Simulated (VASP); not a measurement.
# Sn: relaxed cell and band gap, by functional

Sn, Fd-3m (no. 227), 2 atoms in the cell.

| Functional | Volume (Å³/atom) | Change from the starting volume (fraction) | Gap, path and mesh (eV) |
|---|---|---|---|
| TPSS | 36.02 | 0.066 | 0.00 |
| revTPSS | 35.16 | 0.040 | 0.00 |
| MS1 | 35.35 | 0.046 | 0.00 |
| MS2 | 34.72 | 0.027 | 0.00 |
| SCAN | 35.15 | 0.040 | 0.00 |

## Input of the first row

INCAR.step1:
```
  ALGO = Normal
  EDIFF = 1E-5
  ENCUT = 600
  GGA = PE
  GGA_COMPAT = F
  ISIF = 2
  ISMEAR = 1
  KPAR = 2
  LASPH = T
  LCHARG = F
  LREAL = F
  LWAVE = T
  NELM = 150
  PREC = Accurate
  SIGMA = 0.1
```

INCAR.step2:
```
  ALGO = Normal
  EDIFF = 1E-7
  EDIFFG = -0.005
  ENCUT = 600
  GGA_COMPAT = F
  IBRION = 2
  ISIF = 3
  ISMEAR = 1
  ISTART = 1
  KPAR = 2
  LASPH = T
  LCHARG = F
  LMIXTAU = T
  LREAL = F
  LWAVE = F
  METAGGA = TPSS
  NELM = 150
  NSW = 60
  PREC = Accurate
  SIGMA = 0.1
```

INCAR.step3, as INCAR.step2 but for:
```
- ISTART = 1
- NSW = 60
+ NSW = 40
```

INCAR.step4, as INCAR.step3 but for:
```
- EDIFFG = -0.005
- IBRION = 2
- ISIF = 3
- NSW = 40
+ ISIF = 2
+ NBANDS = 21
```

KPOINTS:
```
k-points
0
Gamma
  7 7 7
```

KPOINTS_OPT:
```
path GXWKGLUWLK,UX
8
line-mode
reciprocal
 0.0000000000  0.0000000000  0.0000000000  G
 0.5000000000  0.0000000000  0.5000000000  X

 0.5000000000  0.0000000000  0.5000000000  X
 0.5000000000  0.2500000000  0.7500000000  W

 0.5000000000  0.2500000000  0.7500000000  W
 0.3750000000  0.3750000000  0.7500000000  K

 0.3750000000  0.3750000000  0.7500000000  K
 0.0000000000  0.0000000000  0.0000000000  G

 0.0000000000  0.0000000000  0.0000000000  G
 0.5000000000  0.5000000000  0.5000000000  L

 0.5000000000  0.5000000000  0.5000000000  L
 0.6250000000  0.2500000000  0.6250000000  U

 0.6250000000  0.2500000000  0.6250000000  U
 0.5000000000  0.2500000000  0.7500000000  W

 0.5000000000  0.2500000000  0.7500000000  W
 0.5000000000  0.5000000000  0.5000000000  L

 0.5000000000  0.5000000000  0.5000000000  L
 0.3750000000  0.3750000000  0.7500000000  K

 0.6250000000  0.2500000000  0.6250000000  U
 0.5000000000  0.0000000000  0.5000000000  X
```

POSCAR.step1:
```
Sn
1.0
    0.0000000000      3.2333428000      3.2333428000
    3.2333428000      0.0000000000      3.2333428000
    3.2333428000      3.2333428000      0.0000000000
Sn
2
Direct
    0.7500000000      0.7500000000      0.7500000000
    0.5000000000      0.5000000000      0.5000000000
```

Commands (each step's output is kept before the next begins):
```
cat potpaw_PBE.64/Sn_d/POTCAR > POTCAR
cp INCAR.step1 INCAR
cp POSCAR.step1 POSCAR
mpirun -np 2 vasp_std > vasp.out
cp INCAR.step2 INCAR
mpirun -np 2 vasp_std > vasp.out
cp CONTCAR POSCAR
rm WAVECAR CHG
cp INCAR.step3 INCAR
mpirun -np 2 vasp_std > vasp.out
cp CONTCAR POSCAR
rm WAVECAR CHG
cp INCAR.step4 INCAR
mpirun -np 2 vasp_std > vasp.out
```

Changes of the last row against the first:
```
(steps 2 and 3 and 4)
- METAGGA = TPSS
+ METAGGA = SCAN
```

VASP 6.6.1 took 750 s on 2 cores (Intel Xeon Platinum 8259CL @ 2.50GHz (Skylake/Cascade Lake)), a shared host.
